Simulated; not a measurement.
## AlAs: relaxation of cell and atoms

Theory: DFT, PBE, PAW with the program's default frozen-core files, scalar-relativistic.

Command: `dft run input.yaml --threads 1 --pin off --max-ram 3072MiB --backend cpu --events-out ev --progress --plain --runs-dir out` The run took 44 s on 1 thread of Arm Neoverse V2, with other jobs on the host, peak memory 0.41 GiB.

```yaml
crystal:
  lattice:
    - [4.0957256628, 0.0, 0.0]
    - [-2.0478628314, 3.547002471, 0.0]
    - [0.0, 0.0, 6.6760328304]
  atoms:
    - { symbol: Al, position: [0.3333333333, 0.6666666667, 0.0] }
    - { symbol: Al, position: [0.6666666667, 0.3333333333, 0.5] }
    - { symbol: As, position: [0.3333333333, 0.6666666667, 0.376] }
    - { symbol: As, position: [0.6666666667, 0.3333333333, 0.876] }
kpoints:
  mp_grid: { grid: [12, 12, 6] }
scf:
  occupations: { method: fermi_dirac, width: 0.03 }
hamiltonian:
  xc: pbe
  pseudopotentials: { kind: paw }
output:
  forces: true
  stress: true
relax:
  f_tol: 0.005
  max_steps: 80
  cell: {}
```

The cell is built from the wurtzite type as a first guess.

The cutoff is 420 eV; energies and pressures of the walk include the program's estimate of the Pulay term.

Each frame lists the cell vectors (Å), then Cartesian positions (Å) and forces (eV/Å). Free energies count from the first step, -10789.1891 eV.

The walk took 5 evaluations in all; steps that aren't listed are left out.

Step 1: E = 0.0 meV, P = -1.97 GPa

```
cell 4.0957 0.0000 0.0000 -2.0479 3.5470 0.0000 0.0000 0.0000 6.6760
Al    0.0000    2.3647    0.0000     0.000   0.000   0.013
Al    2.0479    1.1823    3.3380     0.000   0.000   0.013
As    0.0000    2.3647    2.5102     0.000   0.000  -0.013
As    2.0479    1.1823    5.8482     0.000   0.000  -0.013
```

Step 2: E = -20.6 meV, P = -0.06 GPa

```
cell 4.0386 0.0000 0.0000 -2.0193 3.4975 0.0000 0.0000 0.0000 6.6589
Al    0.0000    2.3317    0.0080     0.000   0.000  -0.029
Al    2.0193    1.1658    3.3375     0.000   0.000  -0.029
As    0.0000    2.3317    2.4958     0.000   0.000   0.029
As    2.0193    1.1658    5.8252     0.000   0.000   0.029
```

Step 3: E = -20.9 meV, P = 0.02 GPa

```
cell 4.0423 0.0000 0.0000 -2.0212 3.5008 0.0000 0.0000 0.0000 6.6395
Al    0.0000    2.3338    0.0045     0.000   0.000   0.000
Al    2.0212    1.1669    3.3242     0.000   0.000   0.000
As    0.0000    2.3338    2.4920     0.000   0.000   0.000
As    2.0212    1.1669    5.8117     0.000   0.000   0.000
```

(1) How does the relaxation end?

Answers

(1) It converges, with a = 4.042 Å, b = 4.042 Å, c = 6.643 Å, α = 90.00°, β = 90.00°, γ = 120.00° (conventional cell, space group P6_3mc). The last solve (on a basis chosen afresh for the final cell, so its energy is not quite comparable) gives E = -20.5 meV, P = -0.01 GPa:
```
cell 4.0418 0.0000 0.0000 -2.0209 3.5003 0.0000 0.0000 0.0000 6.6432
Al    0.0000    2.3336    0.0048     0.000   0.000  -0.001
Al    2.0209    1.1668    3.3265     0.000   0.000  -0.001
As    0.0000    2.3336    2.4930     0.000   0.000   0.001
As    2.0209    1.1668    5.8146     0.000   0.000   0.001
```
